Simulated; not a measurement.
Theory: DFT PBE, scalar-relativistic, plane waves, PAW. All cells share a 420 eV cutoff and Γ-centred k meshes spaced at most about 0.3 Å⁻¹ (about 0.25 or finer for metals, 2π included). No spin polarisation.

Each guess is relaxed in cell and atoms at zero pressure, on a coarse mesh first where it starts far from rest and then on a converged one. The steps can't lower the symmetry of the start, but it can rise. Energies are static (0 K, no zero-point motion).

Two unrelaxed guesses for Sb2O:

A.

Space group I4/mmm (No. 139). a = 3.700 Å, b = 3.700 Å, c = 9.560 Å, α = 90.00°, β = 90.00°, γ = 90.00°
```tsv
atom	site	symmetry	x	y	z
Sb	4e	4mm	0.5000	0.5000	0.1603
O	2a	4/mmm	0.0000	0.0000	0.0000
```

B.

Space group I4/mcm (No. 140). a = 6.799 Å, b = 6.799 Å, c = 5.547 Å, α = 90.00°, β = 90.00°, γ = 90.00°
| atom | site | symmetry | x | y | z |
| --- | --- | --- | --- | --- | --- |
| Sb | 8h | m.2m | 0.1580 | 0.6580 | 0.5000 |
| O | 4a | 422 | 0.0000 | 0.0000 | 0.7500 |

**Question.** Do they relax into the same structure? If not, which is lower?

**Answer.** No. B ends lower, by 32 meV/atom. A: I4/mmm at 21.8 Å³/atom → I4/mmm at 19.5 Å³/atom; B: I4/mcm at 21.4 Å³/atom → P4/mmm at 20.2 Å³/atom. Counting O atoms around Sb (those within 1.25 times the shortest such distance or 1.15 times the sum of covalent radii, 1.27 where that leaves under three; the shortest distance is added where it exceeds 1.18 times the sum of covalent radii), the end of A and the end of B both have Sb 4 from 2.7 Å. The end of B holds Sb–Sb bonds in all directions (shortest 3.05 Å); in the end of A the shortest Sb–Sb distance is 3.06 Å, near bonding range too. End of A. Conventional cell: a = 3.156 Å, c = 11.730 Å. Sb has 4 O at 2.71 Å and 5 Sb at 3.06–3.16 Å; O has 8 Sb at 2.71 Å and 4 O at 3.16 Å. End of B. Conventional cell: a = 4.458 Å, c = 3.051 Å. Sb is surrounded by 4 O at 2.70 Å and 6 Sb at 3.05–3.15 Å; O has 8 Sb at 2.70 Å and 2 O at 3.05 Å.

Ends held by symmetry can be saddle points. Neither end is the lowest form computed: that has space group I4/mmm (No. 139) and lies 0.44 eV/atom below the better end. Even the lowest of the cells shown lies +0.05 eV/atom against the elements. Weakly bound directions are ill-defined at this level, which has no dispersion term (I4/mmm), and this can change margins and order among such cells. These runs have no spin–orbit coupling, which can matter for Sb. Some types were kept out of the candidates beforehand, so the set may lack a known form.
